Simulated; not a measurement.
# BaIn2As2: further runs on the relaxed cell

The task here is to estimate one member of a computed series from the others.

Computed with an electronic-structure code (DFT PBE, scalar-relativistic, plane waves, PAW, unless a step's input says otherwise).

## The structure to begin with

It takes space group P2/m (No. 10, monoclinic). The conventional cell has a = 10.431 Å, b = 4.381 Å, c = 13.554 Å, α = 90.00°, β = 95.67°, γ = 90.00°. Ba (site symmetry m) has 6 As at 3.34 to 3.44 Å as nearest neighbours. Ba (site symmetry 2/m) has 6 As at 3.25 to 3.31 Å as nearest neighbours. Ba (site symmetry 2/m) has 6 As at 3.26 to 3.31 Å as nearest neighbours. Around In (site symmetry m) lie 3 As at 2.73 to 2.78 Å and 1 In at 2.78 Å. In (site symmetry m) is surrounded by 3 As at 2.76 to 2.79 Å and 1 In at 2.78 Å. In (site symmetry m) is surrounded by 3 As at 2.78 to 2.79 Å and 1 In at 2.90 Å. In (site symmetry m) has 3 As at 2.74 to 2.76 Å and 1 In at 2.86 Å as nearest neighbours. As (site symmetry m) has 3 In at 2.73 to 2.76 Å and 3 Ba at 3.26 to 3.44 Å as nearest neighbours. Only part of the 11 independent sites is listed.

As a file:

```
CELL_PARAMETERS angstrom
10.43147 0.00000 -0.00974
0.00000 4.38091 0.00000
-1.32609 0.00000 13.48902
ATOMIC_POSITIONS crystal
Ba 0.19113 0.50000 0.78172
Ba 0.80887 0.50000 0.21828
Ba 0.50000 0.00000 0.00000
Ba 0.00000 0.00000 0.50000
In 0.19699 0.50000 0.33042
In 0.80301 0.50000 0.66958
In 0.40859 0.50000 0.22085
In 0.59141 0.50000 0.77915
In 0.11605 0.00000 0.06831
In 0.88395 0.00000 0.93169
In 0.39276 0.00000 0.55786
In 0.60724 0.00000 0.44214
As 0.23225 0.50000 0.53272
As 0.76775 0.50000 0.46728
As 0.27003 0.50000 0.03426
As 0.72997 0.50000 0.96574
As 0.04995 0.00000 0.26252
As 0.95005 0.00000 0.73748
As 0.56947 0.00000 0.23908
As 0.43053 0.00000 0.76092
```

This cell was relaxed beforehand with the same method: volume 30.82 Å³/atom, gap on the mesh none (metal).

Set-up of the first run:

Contents of input.yaml:

```yaml
crystal:
  lattice:
    - [10.431468544, 0.0, -0.009735432]
    - [0.0, 4.3809142612, 0.0]
    - [-1.3260922506, 0.0, 13.4890164762]
  atoms:
    - { symbol: Ba, position: [0.191131667, 0.5, 0.7817205312] }
    - { symbol: Ba, position: [0.808868333, 0.5, 0.2182794688] }
    - { symbol: Ba, position: [0.5, 0.0, 0.0] }
    - { symbol: Ba, position: [0.0, 0.0, 0.5] }
    - { symbol: In, position: [0.1969934466, 0.5, 0.3304207317] }
    - { symbol: In, position: [0.8030065534, 0.5, 0.6695792683] }
    - { symbol: In, position: [0.408592442, 0.5, 0.2208508719] }
    - { symbol: In, position: [0.591407558, 0.5, 0.7791491281] }
    - { symbol: In, position: [0.1160517573, 0.0, 0.0683074553] }
    - { symbol: In, position: [0.8839482427, 0.0, 0.9316925447] }
    - { symbol: In, position: [0.3927572365, 0.0, 0.5578630771] }
    - { symbol: In, position: [0.6072427635, 0.0, 0.4421369229] }
    - { symbol: As, position: [0.2322538143, 0.5, 0.5327170374] }
    - { symbol: As, position: [0.7677461857, 0.5, 0.4672829626] }
    - { symbol: As, position: [0.2700268832, 0.5, 0.0342591967] }
    - { symbol: As, position: [0.7299731168, 0.5, 0.9657408033] }
    - { symbol: As, position: [0.049952084, 0.0, 0.262522722] }
    - { symbol: As, position: [0.950047916, 0.0, 0.737477278] }
    - { symbol: As, position: [0.5694694256, 0.0, 0.2390802027] }
    - { symbol: As, position: [0.4305305744, 0.0, 0.7609197973] }
basis:
  ecutwfc: 420
kpoints:
  mp_grid: { grid: [4, 8, 4] }
hamiltonian:
  xc: pbesol
scf:
  occupations: { method: gaussian, width: 0.1 }
output:
  forces: true
  stress: true
  eigenvalues: true
relax:
  adjacent_minimum: "off"
  f_tol: 0.005
  max_steps: 50
  cell: { stress_tol: 0.05 }
```

The run is started by

```
$ dft run input.yaml --threads 8 --pin off --max-ram 22528MiB --backend cpu --events-out ev --progress --plain --runs-dir out
```

Steps of the session up to this table: The cell under PBEsol; Relaxing with PBE+D3(BJ); The cell under LDA; The cell under r2SCAN.

One table of the session follows, with a row left open; its other results are not shown here.

It belongs to the step «One structure, several functionals». 

| functional | a (Å) | b (Å) | c (Å) | volume (Å³/atom) | gap on the mesh (eV) |
| --- | --- | --- | --- | --- | --- |
| PBE | 10.431 | 4.381 | 13.554 | 30.82 | 0.00 |
| PBEsol | 10.217 | 4.304 | 13.291 | 29.10 | 0.09 |
| PBE+D3(BJ) | 10.267 | 4.321 | 13.348 | 29.48 | 0.16 |
| LDA | 10.091 | 4.262 | 13.139 | 28.15 | 0.08 |
| r2SCAN | ? | ? | ? | ? | ? |

Estimate the missing values for r2SCAN.

The run gave: a (Å): 10.375; b (Å): 4.334; c (Å): 13.451; volume (Å³/atom): 30.09; gap on the mesh (eV): 0.44. In the column «a (Å)» it lies between PBE+D3(BJ) (10.267) and PBE (10.431).

Wall-clock times with 20 atoms in the input, where recorded: PBE cell relaxation, 2 min; PBE+D3(BJ) cell relaxation, 5.8 min; PBEsol cell relaxation, 6.3 min; LDA cell relaxation, 8.2 min; r2SCAN cell relaxation, 9.5 min. They ran on 8 threads of Arm Neoverse V2. This isn't a like-for-like benchmark. The hosts were shared, and the program was a development build.
